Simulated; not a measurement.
**AlGa$_{3}$O$_{6}$ (Cm) at 2 levels of theory**

One geometry, relaxed with PBE; plane waves with PAW potentials, scalar-relativistic. No spin polarisation. Gaps are the least over mesh and band path; pressure is positive in compression.

```cif
data_structure
_symmetry_space_group_name_H-M 'Cm'
_symmetry_Int_Tables_number 8
_cell_length_a 12.3678
_cell_length_b 3.0529
_cell_length_c 5.8217
_cell_angle_alpha 90.000
_cell_angle_beta 103.515
_cell_angle_gamma 90.000
_cell_volume 213.73
loop_
_atom_site_label
_atom_site_type_symbol
_atom_site_symmetry_multiplicity
_atom_site_Wyckoff_symbol
_atom_site_fract_x
_atom_site_fract_y
_atom_site_fract_z
_atom_site_occupancy
Al1 Al 2 a 0.08920 0.00000 0.79332 1
Ga1 Ga 2 a 0.41033 0.50000 0.20479 1
Ga2 Ga 2 a 0.15775 0.50000 0.31307 1
Ga3 Ga 2 a 0.34290 0.00000 0.68512 1
O1 O 2 a 0.33729 0.50000 0.89019 1
O2 O 2 a 0.15924 0.00000 0.09957 1
O3 O 2 a 0.01021 0.50000 0.74787 1
O4 O 2 a 0.49590 0.00000 0.25995 1
O5 O 2 a 0.17143 0.00000 0.57065 1
O6 O 2 a 0.32575 0.50000 0.43548 1
```

```csv
level,cutoff (eV),k mesh,gap (eV),pressure (GPa)
PBE,420,8×8×4,2.52,0.0
```

Q: What comes out on the same cell with LDA?

A:
```json
{"level": "LDA", "cutoff (eV)": "420", "k mesh": "8×8×4", "gap (eV)": "2.41", "pressure (GPa)": "-11.9"}
```

It was reached by relaxing an invented guess, and it needn't be the stable form of this composition.

Wall times with 10 atoms in the input, where recorded: PBE cell relaxation, 15 s; LDA single point, 48 s; PBE single point, 57 s. They ran on 4 threads of Intel Xeon 6975P-C (Granite Rapids). Launch command: `dft run input.yaml --threads 4 --pin off --max-ram 8192MiB --backend cpu --events-out ev --progress --plain --runs-dir out`. This isn't a like-for-like benchmark. The hosts were shared, and the program was a development build.
